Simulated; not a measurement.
All numbers below come from DFT PBE, scalar-relativistic, plane waves, PAW. All cells share a 420 eV cutoff and Γ-centred k meshes spaced at most about 0.3 Å⁻¹ (about 0.25 or finer for metals, 2π included). No spin polarisation.

All energies are static (0 K, no zero-point motion).

Compare these two cells of Si₄IrPt, each relaxed at this level.

A.

```xyz
6
Lattice="0.0000 3.4992 3.4992 3.4992 0.0000 3.4992 3.4992 3.4992 0.0000" Properties=species:S:1:pos:R:3 pbc="T T T"
Si    4.3720    2.6264    2.6264
Si    4.3720    4.3720    4.3720
Si    2.6264    4.3720    2.6264
Si    2.6264    2.6264    4.3720
Ir    1.7496    1.7496    1.7496
Pt    0.0000    0.0000    0.0000
```

B.

```xyz
6
Lattice="4.2534 0.0000 0.0000 -2.1267 3.6836 0.0000 0.0000 0.0000 5.6029" Properties=species:S:1:pos:R:3 pbc="T T T"
Si    0.0000    2.4557    4.1382
Si    0.0000    2.4557    1.4647
Si    2.1267    1.2279    4.1382
Si    2.1267    1.2279    1.4647
Ir    0.0000    0.0000    2.8014
Pt    0.0000    0.0000    0.0000
```

Question: Which form is favoured at zero pressure, and by what margin per atom?

Answer: B is lower, by 100 meV/atom. A has space group F-43m (No. 216), 14.3 Å³/atom and no gap on its mesh; B has space group P6/mmm (No. 191), 14.6 Å³/atom and no gap. A holds Si–Si bonds in all directions (shortest 2.47 Å); B holds Si–Si nets (shortest 2.46 Å). Even the lower one lies +0.34 eV/atom against the reference forms of the elements (uncorrected), so neither is stable at this level. In A, around Si lie 6 Si at 2.47–2.48 Å, 3 Ir at 2.90 Å and 3 Pt at 2.90 Å; Ir has 12 Si at 2.90 Å and 4 Pt at 3.03 Å; around Pt lie 12 Si at 2.90 Å and 4 Ir at 3.03 Å. In B, Si has 3 Si at 2.46 Å, 1 Si at 2.67 Å, 3 Ir at 2.80 Å, 3 Pt at 2.86 Å and 1 Si at 2.93 Å; around Ir lie 12 Si at 2.80 Å and 2 Pt at 2.80 Å; around Pt lie 2 Ir at 2.80 Å and 12 Si at 2.86 Å. Both come from invented guesses. The lowest form computed isn't among them: it has space group Cc (No. 9), 16.4 Å³/atom and lies 0.69 eV/atom below the best shown.

Spin–orbit coupling, which can matter for Ir and Pt, is left out. Cells relaxed within their symmetry can be saddle points. Some candidate types were left out of the draw beforehand, so a known form may be missing.
